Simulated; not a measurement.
# MgF2: the band gap up the ladder of functionals

The task here is to estimate one member of a computed series from the others.

Program: an electronic-structure code. PAW datasets, plane waves. All values are calculated for a non-magnetic cell, which may be hypothetical.

## The cell

The cell was relaxed beforehand with r2SCAN.

In-plane lattice: a = 3.062 Å, b = 3.062 Å, γ = 120.0°; thickness between the outer nuclei 1.87 Å. Around Mg lie 6 F at 2.00 Å; around F lie 3 Mg at 2.00 Å.

Coordinates:

```
Mg F
1.0
     3.06214    0.00000    0.00000
    -1.53107    2.65189    0.00000
     0.00000    0.00000   28.09629
Mg F
1 2
Direct
  0.00000 0.00000 0.32033
  0.33333 0.66667 0.35354
  0.66667 0.33333 0.28711
```
Periodic in the plane only; c spans the vacuum.

Set-up of the first run:

Input file input.yaml:

```yaml
crystal:
  lattice:
    - [3.062136047, 0.0, 0.0]
    - [-1.5310680235, 2.6518876066, 0.0]
    - [0.0, 0.0, 28.096293532]
  atoms:
    - { symbol: Mg, position: [0.0, 0.0, 0.3203269495] }
    - { symbol: F, position: [0.3333333333, 0.6666666667, 0.3535439685] }
    - { symbol: F, position: [0.6666666667, 0.3333333333, 0.2871099306] }
  periodic: [true, true, false]
kpoints:
  mp_grid: { grid: [12, 12, 1] }
  band_path:
    path:
      - [0, 0, 0]
      - [0.5, 0, 0]
      - [0.333333333333, 0.333333333333, 0]
      - [0, 0, 0]
    npoints: 10
hamiltonian:
  xc: pbe
scf:
  occupations: { method: fermi_dirac, width: 0.02 }
  n_extra_bands: 4
output:
  forces: true
  stress: true
  eigenvalues: true
```

Run with:

```console
dft run input.yaml --threads 4 --pin off --max-ram 5529MiB --backend cpu --events-out ev --progress --plain --runs-dir out
```

Steps of the session up to this table: PBE bands along the symmetry lines; r2SCAN at the same geometry; Single point with HSE06; Single point with PBE0; LDA at the same geometry; Hartree-Fock; LC-ωPBE at the same geometry.

One table of the session follows, with a row left open; its other results are not shown here.

| level | gap (eV) |
| --- | --- |
| PBE | 7.66 |
| r2SCAN | 8.70 |
| HSE06 | 9.84 |
| PBE0 | ? |
| LDA | 7.54 |
| Hartree-Fock | 17.56 |
| LC-ωPBE | 14.89 |

Estimate the missing values for PBE0.

As computed: gap (eV): 10.60. In the column «gap (eV)» it lies between HSE06 (9.84) and LC-ωPBE (14.89).

Meshes: PBE 12×12×1, r2SCAN 12×12×1, HSE06 6×6×1, PBE0 6×6×1, LDA 12×12×1, Hartree-Fock 6×6×1, LC-ωPBE 6×6×1.

Against HSE06, PBE is short by 2.18 eV, at 78 % of it, and r2SCAN 88 %. PBE0 lies 0.76 eV above HSE06, which differs from it by screening the long-range exchange.

To keep in mind: Warnings in the runs' records: stress exchange threshold loose, stress scf threshold loose, xc potential rough in thin density.

Run times: 7 timed runs behind this (inputs of 3 atoms) took 3.6 to 98 s of wall time each (median 59 s), on 4 threads (processor not recorded). Among them: LDA single point, 3.6 s; PBE band structure, 4 s; r2SCAN single point, 8.4 s; LC-wPBE single point, 59 s; HSE06 single point, 66 s; PBE0 single point, 70 s. The times give a sense of scale, and aren't a controlled comparison. The program was a development build.
